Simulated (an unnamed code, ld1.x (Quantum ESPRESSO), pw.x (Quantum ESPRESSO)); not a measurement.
**boron (B): does the ultrasoft potential hold in the solid?**

B (Z = 5), ultrasoft, made with ld1.x (Quantum ESPRESSO) 7.5 (PBE, scalar-relativistic). Core [He], reference 2s2 2p1. Waves: 2s (bound): rcut 1.25, rcutus 1.60 bohr; 2s channel at 2.6 Ry: rcut 1.25, rcutus 1.60 bohr; 2p (bound): rcut 3.15, rcutus 3.50 bohr; 2p channel at 1.25 Ry: rcut 3.15, rcutus 3.50 bohr; 3d channel at 0.15 Ry: rcut 2.15, rcutus 2.70 bohr; 3d channel at 2.15 Ry: rcut 2.15, rcutus 2.70 bohr. Local part: all-electron potential smoothed inside 2.25 bohr (lloc = -1). Core correction: none. Augmentation charge: PSQ, radius 1.35 bohr.

Crystal test: fcc B in pw.x 7.5, no spin, 18³ k-points, Fermi–Dirac smearing 0.01 Ry, cutoffs 40/440 Ry. The reference is all-electron LAPW (unnamed code) with the same functional, mesh and smearing; V0 and B0 come from Birch–Murnaghan fits to the pressures at five volumes. Errors are pseudo minus all-electron; Δ is the rms difference of the E(V) curves that follow from these fits, minima aligned, over ±6 % about the mean V0. Mesh and smearing are coarse, so the numbers serve the comparison and aren't converged zero-temperature values; the lattice is a test structure that the element need not adopt.

All-electron: a0 = 2.867 Å (V0 = 5.89 Å³/atom), B0 = 270.8 GPa.

**Question.** How far does the potential miss the all-electron equation of state?

**Answer.** mean pressure error (GPa): +35.95. The pressure does not cross zero within the volumes sampled, so no fit is given. The largest radius (3.50 bohr) exceeds half the bond length (1.92 bohr), so the spheres overlap, which is one possible source of error among others. This is a poor potential for the solid.

```tsv
V (Å³/atom)	P all-electron (GPa)	P pseudo (GPa)
5.603	14.83	61.58
5.751	6.76	47.33
5.898	-0.40	34.84
6.045	-6.74	23.87
6.193	-12.37	14.24
```

**Question.** At the middle volume, how do free energy and pressure move when the wave cutoff is lowered (ecutrho held at 440 Ry)?

**Answer.**

```tsv
cutoff (Ry)	shift of F (meV/atom)	shift of P (GPa)
18	+2.1	-0.10
24	+0.9	-0.10
32	+0.1	+0.00
```

The run at the middle volume (195 k-points, 5 iterations) took about 2.1 s on one core of a shared host (Neoverse-V2, 96 threads, 742 GiB, load 41).
